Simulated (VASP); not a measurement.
# La₁₂O: harmonic vibrations of an adsorbate, by atoms left free

La₁₂O, slab, 13 atoms in the cell. RPBE, harmonic vibrations; PAW potentials La, O (PBE set).

| Atoms left free | Zero-point energy (eV) | Vibrational entropy at 298 K (meV/K) | Displaced cells | Ionic steps, all stages | Electronic steps, all stages |
|---|---|---|---|---|---|
| the adsorbate | 0.054 | 0.191 | 6 | 35 | 606 |
| the adsorbate and the three nearest surface atoms | 0.088 | 2.049 | 24 | 53 | 875 |
| the adsorbate and four metal atoms around it | 0.098 | 2.825 | 30 | 59 | 961 |

Limits: the slab is thin and the surface cell small, so the value carries both errors; the zero-point energy and the entropy count all atoms left free, so they grow with their number.

## Input of the first row

INCAR.step1:
```
PREC = Accurate
ENCUT = 400
EDIFF = 1E-7
ISMEAR = 1
SIGMA = 0.1
LREAL = False
LASPH = True
NELM = 100
ALGO = Normal
LWAVE = False
LCHARG = False
GGA = RP
KPAR = 2
IBRION = 2
NSW = 100
ISIF = 2
EDIFFG = -0.01
POTIM = 0.5
```

INCAR.step2, as INCAR.step1 but for:
```
- IBRION = 2
- NSW = 100
- ISIF = 2
- EDIFFG = -0.01
- POTIM = 0.5
+ IBRION = 5
+ NFREE = 2
+ POTIM = 0.015
+ NSW = 1
```

KPOINTS:
```
k-points
0
Gamma
  3 3 1
```

POSCAR.step1:
```
La12O
1.0
    7.5000000000      0.0000000000      0.0000000000
    3.7500000000      6.4951905284      0.0000000000
    0.0000000000      0.0000000000     21.2400000000
La O
12 1
Selective dynamics
Direct
    0.0000000000      0.0000000000      0.2824858757  F F F
    0.5000000000      0.0000000000      0.2824858757  F F F
    0.0000000000      0.5000000000      0.2824858757  F F F
    0.5000000000      0.5000000000      0.2824858757  F F F
   -0.1666666667      0.3333333333      0.4253766478  T T T
    0.3333333333      0.3333333333      0.4253766478  T T T
   -0.1666666667      0.8333333333      0.4253766478  T T T
    0.3333333333      0.8333333333      0.4253766478  T T T
    0.0000000000      0.0000000000      0.5682674200  T T T
    0.5000000000      0.0000000000      0.5682674200  T T T
    0.0000000000      0.5000000000      0.5682674200  T T T
    0.5000000000      0.5000000000      0.5682674200  T T T
    0.1666666667      0.1666666667      0.6465606962  T T T
```

POSCAR.step2:
```
La12O
1.0
    7.5000000000      0.0000000000      0.0000000000
    3.7500000000      6.4951905284      0.0000000000
    0.0000000000      0.0000000000     21.2400000000
La O
12 1
Selective dynamics
Direct
    0.0000000000      0.0000000000      0.2824858757  F F F
    0.5000000000      0.0000000000      0.2824858757  F F F
    0.0000000000      0.5000000000      0.2824858757  F F F
    0.5000000000      0.5000000000      0.2824858757  F F F
    0.8498155219      0.3250922390      0.4228504422  F F F
    0.3250922390      0.3250922390      0.4228504422  F F F
    0.8333333333      0.8333333333      0.4195436989  F F F
    0.3250922390      0.8498155219      0.4228504422  F F F
    0.0053246477      0.0053246477      0.5862810952  F F F
    0.4893507046      0.0053246477      0.5862810952  F F F
    0.0053246477      0.4893507046      0.5862810952  F F F
    0.5000000000      0.5000000000      0.5531640125  F F F
    0.1666666667      0.1666666667      0.6274405015  T T T
```

Commands (each step's output is kept before the next begins):
```
cat potpaw_PBE.64/La/POTCAR potpaw_PBE.64/O/POTCAR > POTCAR
cp INCAR.step1 INCAR
cp POSCAR.step1 POSCAR
mpirun -np 8 vasp_std > vasp.out
# POSCAR: the relaxed cell, only the named atoms free
cp INCAR.step2 INCAR
cp POSCAR.step2 POSCAR
mpirun -np 8 vasp_std > vasp.out
```

VASP 6.6.1 took 2583 s on 8 cores (Intel Xeon 6975P-C (Granite Rapids)), a shared host.
